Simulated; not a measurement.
## Two states of TiClO

```
CELL_PARAMETERS angstrom
3.89846 0.02923 0.04643
0.02607 3.43434 -0.02571
0.09836 -0.06109 8.48544
ATOMIC_POSITIONS crystal
Ti 0.99975 0.46978 0.11486
Ti 0.51478 0.96562 0.87851
Cl 0.97891 0.00342 0.29656
Cl 0.42684 0.49543 0.70895
O 0.96431 0.98671 0.94674
O 0.48761 0.54287 0.05387
```

The numbers come from plane-wave PAW DFT: PBE, with U_eff = 3.08 eV on Ti d (all-electron-ortho-atomic projectors), 420 eV, 5×5×2 (shifted by 0.5, 0, 0 steps) k points, fermi-dirac occupations (width 0.1 eV). Nothing was relaxed.

State A: Ti1 up, Ti2 down (collinear spin). State B: Ti1 up, Ti2 up (collinear spin).

Q: Which state is lower, and how do they differ?

A: State B is lower by 1.0 meV an atom at zero smearing.

| state | free energy (meV/atom) | largest moment in a small sphere (μB) | net moment (μB/cell) | gap on mesh (eV) | pressure (GPa) | largest force (eV/Å) |
| --- | --- | --- | --- | --- | --- | --- |
| A | 1.0 | 0.69 | 0.00 | 2.36 | 6.5 | 3.53 |
| B | 0.0 | 0.70 | 2.00 | 2.23 | 6.5 | 3.53 |

Origin: a strained cell with displaced atoms, so it need not be a known compound. Caveats: an odd or shifted mesh can miss the band edges, so this level's true gap may be smaller; atoms or cell far from equilibrium.

Run times: of two timed runs behind this (inputs of 6 atoms), the shorter took 20 s of wall time and the longer 31 s, on one thread (processor not recorded). The program was a development build.
